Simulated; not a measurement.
Theory: DFT PBE, scalar-relativistic, plane waves, PAW. Cutoff 420 eV, Γ-centred meshes of about 0.25 Å⁻¹ or finer for metals and 0.3 Å⁻¹ for insulators (2π included), Gaussian smearing. No spin polarisation.

Temperature and zero-point effects are left out.

Compare these two cells of Ti2SnTe2, each relaxed at this level.

A.

```yaml
crystal:
  lattice:
    - [1.90739, 1.10123, 10.20379]
    - [-1.90739, 1.10123, 10.20379]
    - [0.00000, -2.20247, 10.20379]
  atoms:
    - { symbol: Ti, position: [0.39056, 0.39056, 0.39056] }
    - { symbol: Ti, position: [0.60944, 0.60944, 0.60944] }
    - { symbol: Sn, position: [0.00000, 0.00000, 0.00000] }
    - { symbol: Te, position: [0.77840, 0.77840, 0.77840] }
    - { symbol: Te, position: [0.22160, 0.22160, 0.22160] }
```

B.

```yaml
crystal:
  lattice:
    - [3.88440, 0.00000, 0.00000]
    - [-1.94220, 3.36399, 0.00000]
    - [0.00000, 0.00000, 10.56529]
  atoms:
    - { symbol: Ti, position: [0.00000, 0.00000, 0.16476] }
    - { symbol: Ti, position: [0.00000, 0.00000, 0.83524] }
    - { symbol: Sn, position: [0.66667, 0.33333, 0.00000] }
    - { symbol: Te, position: [0.33333, 0.66667, 0.31561] }
    - { symbol: Te, position: [0.33333, 0.66667, 0.68439] }
```

Question: Which would you expect to be lower, and how large is the difference?

Answer: B is lower, by 17 meV/atom. A has space group R-3m (No. 166), 25.7 Å³/atom and no gap on its mesh; B has space group P-6m2 (No. 187), 27.6 Å³/atom and no gap. Counting Te atoms around Sn and Ti (those within 1.25 times the shortest such distance or 1.15 times the sum of covalent radii; the shortest distance is added where it is long for a bond), A has Ti 3, Sn 6 from 4.1 Å and B has Ti 3, Sn 6 from 4.0 Å. In A, around Ti lie 3 Te at 2.76 Å and 3 Sn at 2.81 Å; around Sn lie 6 Ti at 2.81 Å; Te has 3 Ti at 2.76 Å. In B, Ti is surrounded by 3 Te at 2.75 Å and 3 Sn at 2.84 Å; around Sn lie 6 Ti at 2.84 Å; Te has 3 Ti at 2.75 Å. Both come from trial cells of a structure search.

The k mesh leaves some 4 meV/atom of noise in the energy of each metallic cell. No dispersion correction is applied, so the spacing and binding between layers, chains or molecules are poorly described (R-3m, P-6m2), and this can change margins and order among such cells. These runs have no spin–orbit coupling, which can matter for Te. Trial moments fell under 0.15 μB along the way in R-3m and P-6m2; another start might hold them. With atoms moved at random, B ended within 5 meV/atom of its own energy, in a cell of lower symmetry. Other cells relaxed within their symmetry can be saddle points.

Wall time of the runs, where recorded: PBE single point (2 runs, 5 atoms), 36 to 55 s each on one thread; PBE cell relaxation (2 runs, 5 atoms), 4.1 to 8.6 min each on one thread; PBE phonon run, 11 min on 3 threads. They ran on Arm Neoverse V1. Launch command of the longest: `dft run input.yaml --threads 3 --pin off --max-ram 7680MiB --backend cpu --events-out ev --progress --plain --runs-dir out`. This isn't a like-for-like benchmark. The hosts were shared with other jobs. The program was a development build.
